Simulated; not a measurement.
Runs of the program on GaF. Symmetry: F-43m, No. 216, cubic system. Conventional cell: a = 5.154 Å, b = 5.154 Å, c = 5.154 Å, α = 90.00°, β = 90.00°, γ = 90.00°. Ga (site symmetry -43m) is surrounded by 4 F at 2.23 Å. Around F (site symmetry -43m) lie 4 Ga at 2.23 Å. The cell was built by a generator and needn't be a form met in nature.

```csv
task,level,spin,cell,k mesh,cutoff (eV),points for each segment of the path,gap on the mesh (eV),pressure (GPa),relaxed volume (Å³/atom)
band structure,r2SCANh,off,as given,5 × 5 × 5,500,4,-,12.6,-
relaxation of cell and atoms,PBE0,off,relaxed,5 × 5 × 5,420,-,4.24,0.0,(b)
relaxation of cell and atoms,PBEsol0,off,relaxed,5 × 5 × 5,420,-,3.95,0.0,21.58
single point,PBE0,"SOC, no magnetisation",as given,4 × 4 × 4,420,-,2.02,14.3,-
relaxation of cell and atoms,HF,off,relaxed,5 × 5 × 5,420,-,(a),0.0,26.41
single point,HSE06,"SOC, no magnetisation",as given,4 × 4 × 4,420,-,(c),14.3,-
relaxation of cell and atoms,HSE06,off,relaxed,5 × 5 × 5,420,-,(d),0.0,22.90
band structure,HF,off,as given,5 × 5 × 5,420,4,-,21.9,-
```

Alike in all rows: potentials or basis built-in PAW; smearing fermi-dirac 0.05 eV; the mesh is coarse, so values aren't converged.

Q: Fill in the values left out.

A: (a) 9.73; (b) 22.83; (c) 1.34; (d) 3.54.

Caveats: all runs use coarse meshes; the PAW data sets come from PBE, with cores solved anew for the run's functional, which leaves a small shift of forces and pressure; the thresholds are loose for stress (some runs); the volume moved by over 15 % (some runs); odd divisions of the mesh miss points on the zone boundary, where band edges often lie, so the gap on the mesh can be too wide (some runs); the plane-wave basis is chosen anew once the cell has moved, so the energies of steps on either side of that aren't comparable (some runs); so large a pressure means that the cell lies far from this level's equilibrium, or that cutoff or potentials fall short (some runs).

A k mesh can miss the band edges, and rows without SOC leave out spin-orbit coupling on Ga.

Run times: 8 timed runs behind this (inputs of 2 atoms) took 23 s to 2.8 min of wall time each (median 63 s), on 2 threads of various AMD EPYC, Arm Neoverse and Intel Xeon processors, plus one NVIDIA H100 GPU for 6 of the runs. Among them: PBE0 single point with spin-orbit coupling, 23 s on one NVIDIA H100 GPU, with 2 threads; r2SCANh band structure, 32 s on one NVIDIA H100 GPU, with 2 threads; HF cell relaxation, 94 s on one NVIDIA H100 GPU, with 2 threads; HSE06 cell relaxation, 2.8 min on one NVIDIA H100 GPU, with 2 threads. Each time covers all that its run computed. The hosts were shared with other jobs. The program was a development build.
